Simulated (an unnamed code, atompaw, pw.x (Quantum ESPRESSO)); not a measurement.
# Equation-of-state test of one PAW (atompaw) potential (Pd (Z = 46))

| Item | Value |
| --- | --- |
| Element | Pd |
| Generator | atompaw 4.2.0.5 |
| Type | PAW |
| Functional | LDA (PW92) |
| Relativity | scalar-relativistic |
| Frozen core | [Ar] 3d10 4s2 |
| Valence charge | 16 |
| Reference configuration | 4p6 4d10 5s0 5p0 |
| Partial waves | 5s (bound, empty): rc 2.85 bohr; 5s channel at 0.1 Ry: rc 2.85 bohr; 4p (bound): rc 1.65 bohr; 5p (bound, empty): rc 1.65 bohr; 4d (bound): rc 2.85 bohr; 4d channel at 0.2 Ry: rc 2.05 bohr |
| Local potential | bessel scheme, radius 2.00 bohr |
| Core correction | smooth core density matched at 2.45 bohr |
| Augmentation charge | besselshape compensation charge, radius 2.60 bohr; PAW radius 2.85 bohr; waves and projectors: custom polynom2 7 10 vanderbiltortho |

Atomic tests: cutoffs needed: 30 Ry and 120 Ry (the cutoffs (Ry, on a coarse ladder) from which the occupation-weighted sum of valence levels, in a spherical-Bessel basis at the reference potential, stays within 10 and 1 mRy of its value at 400 Ry); ghost test: no extra level below or beside the all-electron valence levels (s, p, d, f tested) (spherical-Bessel basis up to 400 Ry, 20 bohr box); lowest eigenvalue of the overlap operator: 0.53 (d channel).

Crystal test: sc Pd in pw.x 7.5, no spin, 13³ k-points, Fermi–Dirac smearing 0.01 Ry, cutoffs 145/900 Ry. The reference is all-electron LAPW (unnamed code) with the same functional, mesh and smearing; V0 and B0 come from Birch–Murnaghan fits to the pressures at five volumes. Errors are pseudo minus all-electron; Δ is the rms difference of the E(V) curves that follow from these fits, minima aligned, over ±6 % about the mean V0. Mesh and smearing are coarse, so the numbers serve the comparison and aren't converged zero-temperature values; the lattice is a test structure that the element need not adopt.

All-electron: a0 = 2.540 Å (V0 = 16.39 Å³/atom), B0 = 166.2 GPa.

How far does the potential miss the all-electron equation of state?

mean pressure error (GPa): +14.58. The pressure does not cross zero within the volumes sampled, so no fit is given. The largest radius (2.85 bohr) exceeds half the bond length (2.40 bohr), so the spheres overlap, which is one possible source of error among others. This is a poor potential for the solid.

| V (Å³/atom) | P all-electron (GPa) | P pseudo (GPa) |
| --- | --- | --- |
| 15.544 | 10.15 | 31.17 |
| 15.953 | 4.83 | 22.05 |
| 16.362 | 0.29 | 14.42 |
| 16.771 | -3.59 | 7.84 |
| 17.180 | -6.90 | 2.20 |

At the middle volume, how do free energy and pressure move when the wave cutoff is lowered (ecutrho held at 900 Ry)?

```
cutoff (Ry)  shift of F (meV/atom)  shift of P (GPa)
         65                  +20.7             -0.12
         87                  +12.8             -0.19
        116                   +5.6             -0.34
```

The 8 pw.x runs together took about 4.4 min on one core of a shared server CPU.
